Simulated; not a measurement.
# AgAu (P4/mmm): notebook

Aim: see how the results for AgAu move with the level of theory and the settings. Levels: r2SCAN, r2SCAN+D3(BJ), r2SCAN+D3(BJ)-ATM, r2SCAN+D4. Tasks: relaxation of cell and atoms.

All numbers are computed with an electronic-structure code; they aren't measurements. Logs are shortened: lines on timing, memory, paths and dates and some standing lists are left out, and cuts for length are marked.

## Step 1: Starting point

It takes space group P4/mmm (No. 123, tetragonal). Conventional cell: a = 2.918 Å, b = 2.918 Å, c = 4.190 Å, α = 90.00°, β = 90.00°, γ = 90.00°. Ag (site symmetry 4/mmm) has 4 Ag at 2.92 Å and 8 Au at 2.94 Å as nearest neighbours. Au (site symmetry 4/mmm) has 4 Au at 2.92 Å and 8 Ag at 2.94 Å as nearest neighbours.

The cell was built by a generator and needn't be a form met in nature.

## Step 2: Relaxation of cell and atoms, r2SCAN

File input.yaml:

```yaml
crystal:
  lattice:
    - [2.918, 0.0, 0.0]
    - [0.0, 2.918, 0.0]
    - [0.0, 0.0, 4.18952]
  atoms:
    - { symbol: Ag, position: [0.0, 0.0, 0.0] }
    - { symbol: Au, position: [0.5, 0.5, 0.5] }
hamiltonian:
  xc: r2scan
  pseudopotentials: { kind: paw }
kpoints:
  mp_grid: { grid: [9, 9, 6] }
scf:
  occupations: { method: fermi_dirac, width: 0.05 }
output:
  forces: true
  stress: true
  eigenvalues: true
  write_density: true
  write_potential: true
  elf: true
  volumetric_format: npy
relax:
  f_tol: 0.01
  max_steps: 40
  cell: { stress_tol: 0.05 }
```

Potentials or basis: built-in PAW.

Command:

```sh
$ dft run input.yaml --threads 2 --pin off --max-ram 5632MiB --backend cpu --events-out ev --progress --plain --runs-dir out
```

The program printed:

```text
Warning: RAYON_NUM_THREADS=2 ignored (pool sized by the plan → 2); use --threads N
Engine: dft, x86_64-unknown-linux-gnu
Pseudopotentials: kind: paw
Pseudopotential: Ag, paw, valence charge 19, recommended cutoff 500 eV (meta_gga), Ag.paw
Pseudopotential: Au, paw, valence charge 19, recommended cutoff 500 eV (meta_gga), Au.paw
Functional definition: r2SCAN
  parameter k0 = 0.174
  parameter k1 = 0.065
  parameter a1 = 4.9479
  exchange = r2scan_x(k0 = k0, k1 = k1, a1 = a1)
  correlation = r2scan_c
Crystal: 2 atoms, lattice volume = 35.673 Å³
Basis set: ecut = 500 eV, 919 PW (Γ), exchange–correlation on 96×96×128 points (64 copies of the dense FFT grid, shifted against one another)
Bands: 23, of which v1, the nominal top of the filled ones, is band 19 counted from 1 (18 counted from 0)
Symmetry: 16 space group operations
Space group: P4/mmm (ITA 123), of the structure as read, at distance tolerance 3.3e-5 Å
k-points: 60 of 486
Non-local potential: Ag, projectors of the file, l = 0: 3, l = 1: 2, l = 2: 2, l = 3: 1
Non-local potential: Au, projectors of the file, l = 0: 3, l = 1: 2, l = 2: 2, l = 3: 1
PAW form: soft (Blöchl's): semilocal exchange-correlation on the pseudo side does not see the compensation charge
PAW frozen core: Ag, regenerated for the run's functional (the file was generated under x = pbe(κ = 0.804, μ = 0.2195149727645171), c = pbe(β = 0.06672455060314922))
PAW frozen core: Au, regenerated for the run's functional (the file was generated under x = pbe(κ = 0.804, μ = 0.2195149727645171), c = pbe(β = 0.06672455060314922))
PAW one-centre angular grid: Ag, 590 points (default); XC on 160 Gauss nodes
PAW one-centre angular grid: Au, 590 points (default); XC on 160 Gauss nodes
Initial density: superposition of atomic densities (neutral atoms: chi_scale 0, normalization atom), corrected by the library's trained network
Initial wavefunctions: pseudopotential atomic-orbital guess
Functional: x = r2scan, c = r2scan; τ floored in thin density (d = 2e-4 eV/Å³)
SCF iter   1: F=—  HF=-20767.629194 eV  |F-HF|=—  |Δ(HF+E_count)|=         —  Δρ=1.37e-2  dr2=7.22e-2  dr2_τ=5.71e-3  ethr=1.77e-3  ⟨swp⟩=5.2  Hψ=5281  notcnv=0
preconditioner: auto → none  [insulator: Δε(μ)=0.200 eV  Ē_g=11.400 eV  σ=0.050 eV  W_gap=0.69  n_scr=14 (ndim 8)  ℏωp=29.2 eV  f_vac=0.000  D(μ)=0.56/eV (n_scr^D=2)  ε∞_Penn≈7.5]
SCF iter   2: F=—  HF=-20767.619646 eV  |F-HF|=—  |Δ(HF+E_count)|=   9.55e-3  Δρ=6.97e-3  dr2=1.41e-2  dr2_τ=5.07e-3  ethr=1.90e-4  ⟨swp⟩=2.1  Hψ=2736  notcnv=0  defer=4
SCF iter   3: F=—  HF=-20767.616886 eV  |F-HF|=—  |Δ(HF+E_count)|=   2.76e-3  Δρ=2.96e-3  dr2=1.59e-3  dr2_τ=2.20e-4  ethr=3.72e-5  ⟨swp⟩=2.0  Hψ=2246  notcnv=0  defer=4
SCF iter   4: F=—  HF=-20767.616870 eV  |F-HF|=—  |Δ(HF+E_count)|=   1.56e-5  Δρ=1.46e-3  dr2=6.92e-4  dr2_τ=4.96e-5  ethr=4.17e-6  ⟨swp⟩=2.0  Hψ=1993  notcnv=0  defer=4
SCF iter   5: F=—  HF=-20767.616761 eV  |F-HF|=—  |Δ(HF+E_count)|=   1.09e-4  Δρ=1.42e-4  dr2=4.55e-6  dr2_τ=6.35e-7  ethr=1.82e-6  ⟨swp⟩=2.1  Hψ=1864  notcnv=0  defer=4
SCF iter   6: F=—  HF=-20767.616741 eV  |F-HF|=—  |Δ(HF+E_count)|=   2.06e-5  Δρ=4.70e-5  dr2=2.84e-7  dr2_τ=2.89e-8  ethr=1.20e-8  ⟨swp⟩=2.1  Hψ=2126  notcnv=0  defer=3
SCF iter   7: F=-20767.616741 eV  HF=-20767.616741 eV  |F-HF|=1.27e-8  |Δ(HF+E_count)|=   3.65e-7  Δρ=6.52e-6  dr2=1.06e-8  dr2_τ=1.19e-9  ethr=2.63e-10  ⟨swp⟩=8.8  Hψ=8936  notcnv=0
SCF 1 converged in 7 iterations: F = -20767.616741 eV  dr2 = 1.06e-8
relax step   1: F+E_penalty+E_count = -20767.61674124 eV  Δ(F+E_penalty+E_count) = +0.000e0 eV  max|allowed force component| = 1.676e-28 eV/Å  Δτ_max = 0.0000 Å  P = -3.167 GPa  Ω = 35.673 Å³  (7 SCF iters, dr2 threshold 1.00e-7 eV, accepted)
Crystal: 2 atoms, lattice volume = 33.382 Å³
Basis set: ecut = 500 eV, 831 PW (Γ), exchange–correlation on 96×96×128 points (64 copies of the dense FFT grid, shifted against one another)
Initial density: handed on by an earlier stage of this run
Initial wavefunctions: those handed on with the density
iter 1 solved again at ethr=1.19e-4 eV; its pass at ethr=3.10e-3 eV (dr2=4.52e-2 eV) is discarded
SCF iter   1: F=—  HF=-20767.319787 eV  |F-HF|=—  |Δ(HF+E_count)|=         —  Δρ=9.47e-3  dr2=4.52e-2  dr2_τ=2.37e-1  ethr=1.19e-4  ⟨swp⟩=1.0  Hψ=7344  notcnv=0
preconditioner: auto → none  [insulator: Δε(μ)=0.251 eV  Ē_g=11.899 eV  σ=0.050 eV  W_gap=0.73  n_scr=14 (ndim 8)  ℏωp=30.1 eV  f_vac=0.000  D(μ)=0.51/eV (n_scr^D=2)  ε∞_Penn≈7.4]
SCF iter   2: F=—  HF=-20767.612870 eV  |F-HF|=—  |Δ(HF+E_count)|=   2.93e-1  Δρ=8.19e-3  dr2=2.84e-2  dr2_τ=5.15e-3  ethr=1.19e-4  ⟨swp⟩=3.0  Hψ=2722  notcnv=0
SCF iter   3: F=—  HF=-20767.605143 eV  |F-HF|=—  |Δ(HF+E_count)|=   7.73e-3  Δρ=2.06e-3  dr2=9.20e-4  dr2_τ=8.53e-5  ethr=7.46e-5  ⟨swp⟩=2.2  Hψ=2335  notcnv=0  defer=2
SCF iter   4: F=—  HF=-20767.604946 eV  |F-HF|=—  |Δ(HF+E_count)|=   1.98e-4  Δρ=8.05e-4  dr2=1.24e-4  dr2_τ=2.59e-5  ethr=2.42e-6  ⟨swp⟩=2.3  Hψ=2284  notcnv=0  defer=2
[... 23 lines left out ...]
preconditioner: auto → none  [insulator: Δε(μ)=0.279 eV  Ē_g=11.550 eV  σ=0.050 eV  W_gap=0.76  n_scr=14 (ndim 8)  ℏωp=29.6 eV  f_vac=0.000  D(μ)=0.49/eV (n_scr^D=2)  ε∞_Penn≈7.5]
SCF iter   2: F=—  HF=-20767.627716 eV  |F-HF|=—  |Δ(HF+E_count)|=   9.51e-4  Δρ=4.23e-4  dr2=7.47e-5  dr2_τ=1.34e-5  ethr=2.85e-7  ⟨swp⟩=2.0  Hψ=2457  notcnv=0
SCF iter   3: F=—  HF=-20767.627696 eV  |F-HF|=—  |Δ(HF+E_count)|=   1.95e-5  Δρ=1.28e-4  dr2=3.48e-6  dr2_τ=3.04e-7  ethr=1.97e-7  ⟨swp⟩=2.2  Hψ=1954  notcnv=0
SCF iter   4: F=—  HF=-20767.627696 eV  |F-HF|=—  |Δ(HF+E_count)|=   4.11e-7  Δρ=5.79e-5  dr2=7.28e-7  dr2_τ=1.13e-7  ethr=9.15e-9  ⟨swp⟩=2.1  Hψ=2148  notcnv=0
SCF iter   5: F=-20767.627696 eV  HF=-20767.627696 eV  |F-HF|=5.17e-8  |Δ(HF+E_count)|=   9.87e-8  Δρ=2.04e-5  dr2=1.19e-7  dr2_τ=1.36e-8  ethr=5.26e-10  ⟨swp⟩=8.9  Hψ=9258  notcnv=0
SCF 4 converged in 5 iterations: F = -20767.627696 eV  dr2 = 1.19e-7
relax step   4: F+E_penalty+E_count = -20767.62769569 eV  Δ(F+E_penalty+E_count) = -2.438e-4 eV  max|allowed force component| = 1.406e-28 eV/Å  Δτ_max = 0.0000 Å  P = +0.065 GPa  Ω = 34.725 Å³  energy of the carried Pulay correction = +5.106e-4 eV  (5 SCF iters, dr2 threshold 2.00e-7 eV, accepted)
Crystal: 2 atoms, lattice volume = 34.743 Å³
iter 1 solved again at ethr=1.02e-8 eV; its pass at ethr=3.10e-3 eV (dr2=3.89e-6 eV) is discarded
SCF iter   1: F=—  HF=-20767.627574 eV  |F-HF|=—  |Δ(HF+E_count)|=         —  Δρ=1.05e-4  dr2=2.39e-6  dr2_τ=1.32e-4  ethr=1.02e-8  ⟨swp⟩=3.0  Hψ=7181  notcnv=0
preconditioner: auto → none  [insulator: Δε(μ)=0.288 eV  Ē_g=11.546 eV  σ=0.050 eV  W_gap=0.76  n_scr=14 (ndim 8)  ℏωp=29.5 eV  f_vac=0.000  D(μ)=0.48/eV (n_scr^D=2)  ε∞_Penn≈7.5]
SCF iter   2: F=—  HF=-20767.627706 eV  |F-HF|=—  |Δ(HF+E_count)|=   1.32e-4  Δρ=7.89e-5  dr2=1.54e-6  dr2_τ=1.96e-7  ethr=6.28e-9  ⟨swp⟩=2.2  Hψ=2562  notcnv=0
SCF iter   3: F=—  HF=-20767.627706 eV  |F-HF|=—  |Δ(HF+E_count)|=   2.54e-7  Δρ=4.26e-5  dr2=2.90e-7  dr2_τ=2.97e-8  ethr=4.06e-9  ⟨swp⟩=2.6  Hψ=2315  notcnv=0
SCF iter   4: F=—  HF=-20767.627706 eV  |F-HF|=—  |Δ(HF+E_count)|=   1.15e-7  Δρ=1.64e-5  dr2=1.02e-7  dr2_τ=1.21e-8  ethr=7.62e-10  ⟨swp⟩=2.0  Hψ=2009  notcnv=0
SCF iter   5: F=—  HF=-20767.627706 eV  |F-HF|=—  |Δ(HF+E_count)|=   6.41e-9  Δρ=1.37e-5  dr2=8.63e-8  dr2_τ=5.89e-9  ethr=1.55e-10  ⟨swp⟩=7.5  Hψ=7816  notcnv=0
SCF iter   6: F=-20767.627706 eV  HF=-20767.627706 eV  |F-HF|=5.98e-9  |Δ(HF+E_count)|=   1.88e-8  Δρ=4.37e-6  dr2=7.81e-9  dr2_τ=1.35e-10  ethr=1.55e-10  ⟨swp⟩=5.5  Hψ=7598  notcnv=0
SCF 5 converged in 6 iterations: F = -20767.627706 eV  dr2 = 7.81e-9
relax step   5: F+E_penalty+E_count = -20767.62770612 eV  Δ(F+E_penalty+E_count) = -1.043e-5 eV  max|allowed force component| = 3.254e-30 eV/Å  Δτ_max = 0.0000 Å  P = +0.002 GPa  Ω = 34.743 Å³  energy of the carried Pulay correction = +5.006e-4 eV  (6 SCF iters, dr2 threshold 5.90e-8 eV, accepted)
Initial wavefunctions: pseudopotential atomic-orbital guess (no wavefunctions were taken with the density)
iter 1 solved again at ethr=2.84e-9 eV; its pass at ethr=3.10e-3 eV (dr2=1.08e-6 eV) is discarded
SCF iter   1: F=—  HF=-20767.627250 eV  |F-HF|=—  |Δ(HF+E_count)|=         —  Δρ=7.67e-5  dr2=2.63e-7  dr2_τ=2.35e-6  ethr=2.84e-9  ⟨swp⟩=4.0  Hψ=9785  notcnv=0
preconditioner: auto → none  [insulator: Δε(μ)=0.289 eV  Ē_g=11.546 eV  σ=0.050 eV  W_gap=0.76  n_scr=14 (ndim 8)  ℏωp=29.5 eV  f_vac=0.000  D(μ)=0.48/eV (n_scr^D=2)  ε∞_Penn≈7.5]
SCF iter   2: F=—  HF=-20767.627250 eV  |F-HF|=—  |Δ(HF+E_count)|=   4.82e-7  Δρ=3.73e-5  dr2=5.96e-8  dr2_τ=7.27e-8  ethr=6.92e-10  ⟨swp⟩=2.2  Hψ=2113  notcnv=0
SCF iter   3: F=—  HF=-20767.627250 eV  |F-HF|=—  |Δ(HF+E_count)|=   1.28e-7  Δρ=9.74e-6  dr2=4.14e-8  dr2_τ=6.77e-9  ethr=1.57e-10  ⟨swp⟩=2.0  Hψ=2047  notcnv=0
SCF iter   4: F=—  HF=-20767.627250 eV  |F-HF|=—  |Δ(HF+E_count)|=   7.67e-9  Δρ=2.57e-6  dr2=1.34e-9  dr2_τ=4.70e-10  ethr=1.09e-10  ⟨swp⟩=2.0  Hψ=1919  notcnv=0
SCF iter   5: F=—  HF=-20767.627250 eV  |F-HF|=—  |Δ(HF+E_count)|=  6.51e-10  Δρ=9.59e-7  dr2=7.45e-11  dr2_τ=6.80e-11  ethr=3.53e-12  ⟨swp⟩=2.0  Hψ=2040  notcnv=0
SCF iter   6: F=-20767.627250 eV  HF=-20767.627250 eV  |F-HF|=7.28e-12  |Δ(HF+E_count)|=  1.82e-10  Δρ=1.38e-7  dr2=5.38e-12  dr2_τ=2.55e-12  ethr=1.00e-12  ⟨swp⟩=5.2  Hψ=5753  notcnv=0
SCF 6 converged in 6 iterations: F = -20767.627250 eV  dr2 = 5.38e-12
relax step   6: F+E_penalty+E_count = -20767.62725047 eV  Δ(F+E_penalty+E_count) = +4.557e-4 eV  max|allowed force component| = 3.155e-30 eV/Å  Δτ_max = 0.0000 Å  P = -0.010 GPa  Ω = 34.743 Å³  stress off target by 1.57e-2 GPa  SCF on the basis re-selected at this cell (its energy is not comparable with the rows above)  (6 SCF iters)
basis re-selected at this cell: Δ(F+E_penalty+E_count) = +4.557e-4 eV, ΔP = -0.012 GPa vs the last step (what re-selecting the basis moved, of the pressure what is left beyond the Pulay correction that the steps carried, after the strain that the cell walked since its last selection, with what the two solves' SCF thresholds leave and, on support functions, any second-order correction that the steps lacked; it is no measure of the basis error at this ecutwfc). This SCF's stress stands 1.57e-2 GPa from its target on what of the cell is left free (relax.cell.stress_tol is 5.00e-2 GPa) and its largest allowed force component is 3.16e-30 eV/Å (relax.f_tol is 1.00e-2 eV/Å): within both
SCF converged after 6 iterations
Free energy (F): -20767.627250 eV
Harris-Foulkes:  -20767.627250 eV  (|F-HF|=7.28e-12)
Internal energy: -20767.623357 eV  (E = F + TS)
E sigma→0 (E₀):  -20767.625304 eV
Entropy (-TS):   -0.003893 eV (-1.947 meV/atom)
Fermi energy:    18.488142 eV
--- Per-component energies (eV) ---
  E_band       = -495.701277
  E_kinetic    = 1133.456063
  E_local      = -3966.584674  (includes V_loc(G=0)·N_el)
  E_nonlocal   = 157.094943
  E_hartree    = 1756.528845
  E_xc         = -396.576018
  E_vxc        = -569.678400  (∫ρ·V_xc dr)
  E_paw        = -13653.745057  (= ΣΔE_a)
  E_vpaw       = -802.910518  (= ΣTr[D̂ρ^β])
  E_aug_tail   = 0.000746  (compensation charges beyond the density's cutoff)
  E_vtau       = 39.862946  (kinetic-family band-sum trace: ∫τ·v_τ [+ j·A + Jᵃ·Aᵃ] dr)
  E_ewald      = -5797.112571
  E_core_change = -0.685634  (= ΣΔE_core)
  E_smearing   = -0.003893  (= −TS)
  E_closure    = -0.000000  (closes the sum)
  Σ components = -20767.627250   (vs F -20767.627250, Δ=0.00e0)
--- Forces (eV/Å), atoms counted from 1 ---
  atom   1  Ag     0.00000000     0.00000000     0.00000000
  atom   2  Au     0.00000000    -0.00000000     0.00000000
  max |Σ_I F_I| component: 6.31e-30 eV/Å
--- Stress (GPa, compression-positive) ---
       -0.015685       0.000000       0.000000
        0.000000      -0.015685       0.000000
        0.000000       0.000000       0.000477
  P = ⅓ Tr σ = -0.0103 GPa (-0.103 kbar)
--- Band table (eV; the first three rows and the last of 60) ---
  k-point 0: bands = ["-89.1885", "-76.0867", "-40.0620", "-39.9863", "-39.9863", "-38.6898", "-38.6746", "-38.6746", "9.4879", "11.5928", "11.7160", "13.3318", "13.5470", "13.5470", "14.5823", "14.6609", "15.8693", "15.9987", "15.9987", "19.6447", "24.5286", "29.5296", "29.5296"]
  k-point 1: bands = ["-89.1885", "-76.0867", "-40.0609", "-39.9861", "-39.9861", "-38.6914", "-38.6748", "-38.6748", "9.7640", "11.7185", "11.8106", "13.2096", "13.6643", "13.6643", "14.4521", "14.6944", "15.7885", "15.7885", "15.8292", "18.0279", "26.6306", "30.0794", "30.0794"]
  k-point 2: bands = ["-89.1885", "-76.0867", "-40.0587", "-39.9857", "-39.9857", "-38.6946", "-38.6752", "-38.6752", "10.4788", "12.0348", "12.0751", "12.8903", "13.9914", "13.9914", "14.1737", "14.7697", "15.2846", "15.2846", "15.7261", "15.7410", "30.3948", "31.5753", "31.5753"]
  k-point 59: bands = ["-89.1796", "-76.0746", "-40.0986", "-40.0983", "-40.0362", "-38.7564", "-38.7563", "-38.6801", "12.4243", "12.5184", "13.0728", "13.1395", "13.1688", "13.2177", "14.4571", "14.9323", "15.3928", "16.5269", "22.1055", "23.6818", "24.5014", "25.3381", "25.5552"]
--- Relaxed structure (5 steps of the walk, 4 accepted, 1 SCFs on fresh bases) ---
  F+E_penalty+E_count = -20767.62725047 eV   max|allowed force component| = 3.155e-30 eV/Å   (the final SCF, on the basis selected at the relaxed cell)
  cell:  # Å, volume = 34.7434 Å³
    - [2.879931610714869, 8.535929702791018e-35, 0.0]
    - [8.535929702791018e-35, 2.879931610714869, 0.0]
    - [0.0, 0.0, 4.188973717274724]
  atoms:
    - { symbol: Ag, position: [3.4032132541969446e-35, 5.147557589468029e-85, 0.0] }
    - { symbol: Au, position: [0.5, 0.5, 0.5] }
```

It took 13 s on 2 threads of Intel Xeon Platinum 8488C (Sapphire Rapids), shared host; peak memory 0.52 GiB.

What came out:

```
Free energy                            : -20767.6273 eV
Relaxed volume                         : 17.37 Å³/atom
Relaxed cell                           : a = 2.880 Å, b = 2.880 Å, c = 4.189 Å, α = 90.00°, β = 90.00°, γ = 90.00°
Space group after relaxing (to 0.05 Å) : P4/mmm (No. 123)
Energy gained by relaxing              : 5.3 meV/atom
Ionic steps                            : 5
Pressure after relaxing                : 0.0 GPa
Band gap on the k mesh                 : none (metal or under the smearing width)
```

The path:
```tsv
step	energy change (eV)	largest force (eV/Å)	volume (Å³)
1	0.0000	0.0000	35.67
2	-0.0107	0.0000	34.82
3	-0.0110	0.0000	34.73
4	-0.0110	0.0000	34.74
5	-0.0105	0.0000	34.74
```

Final structure:
```yaml
crystal:
  lattice:
    - [2.87993, 0.00000, 0.00000]
    - [0.00000, 2.87993, 0.00000]
    - [0.00000, 0.00000, 4.18897]
  atoms:
    - { symbol: Ag, position: [0.00000, 0.00000, 0.00000] }
    - { symbol: Au, position: [0.50000, 0.50000, 0.50000] }
```

Caveat: the plane-wave basis is chosen anew once the cell has moved, so the energies of steps on either side of that aren't comparable; the PAW data sets come from PBE, with cores solved anew for the run's functional, which leaves a small shift of forces and pressure.

## Step 3: Relaxation of cell and atoms, r2SCAN+D3(BJ)

input.yaml: that of step 2 with these lines changed.

```diff
@@ -11,2 +11,3 @@
   pseudopotentials: { kind: paw }
+  dispersion: d3bj
 kpoints:
@@ -19,6 +20,2 @@
   eigenvalues: true
-  write_density: true
-  write_potential: true
-  elf: true
-  volumetric_format: npy
 relax:
```

Potentials or basis: built-in PAW.

Command:

```sh
$ dft run input.yaml --threads 2 --pin off --max-ram 5632MiB --backend cpu --events-out ev --progress --plain --runs-dir out
```

Wall time 14 s (2 threads of Intel Xeon Platinum 8488C (Sapphire Rapids), shared host); peak memory 0.52 GiB.

It converged, with:

- Free energy: -20768.2161 eV
- Relaxed volume: 17.01 Å³/atom
- Relaxed cell: a = 2.861 Å, b = 2.861 Å, c = 4.158 Å, α = 90.00°, β = 90.00°, γ = 90.00°
- Space group after relaxing (to 0.05 Å): P4/mmm (No. 123)
- Energy gained by relaxing: 16.2 meV/atom
- Ionic steps: 6
- Pressure after relaxing: 0.0 GPa
- Band gap on the k mesh: none (metal or under the smearing width)

The path:
```tsv
step	energy change (eV)	largest force (eV/Å)	volume (Å³)
1	0.0000	0.0000	35.67
2	-0.0319	0.0000	34.30
3	-0.0331	0.0000	34.03
4	-0.0332	0.0000	34.02
5	-0.0332	0.0000	34.03
6	-0.0324	0.0000	34.03
```

Final structure:
```yaml
crystal:
  lattice:
    - [2.86078, 0.00000, 0.00000]
    - [0.00000, 2.86078, 0.00000]
    - [0.00000, 0.00000, 4.15758]
  atoms:
    - { symbol: Ag, position: [0.00000, 0.00000, 0.00000] }
    - { symbol: Au, position: [0.50000, 0.50000, 0.50000] }
```

Levels at points of the mesh, in eV from the Fermi level:
```tsv
k point	band 16	band 17	band 18	band 19	band 20	band 21	band 22	band 23
(0.00, 0.00, 0.00)	-3.88	-2.64	-2.50	-2.50	1.11	6.22	11.12	11.12
(0.00, 0.00, -0.50)	-4.21	-3.71	-3.67	-3.67	-2.83	14.99	14.99	15.21
```

Caveat: the plane-wave basis is chosen anew once the cell has moved, so the energies of steps on either side of that aren't comparable; pairwise dispersion overbinds metals, which lowers pressure and volume; the PAW data sets come from PBE, with cores solved anew for the run's functional, which leaves a small shift of forces and pressure; the dispersion damping was fitted for another functional or another form of the correction.

[end of part 1 of 2]
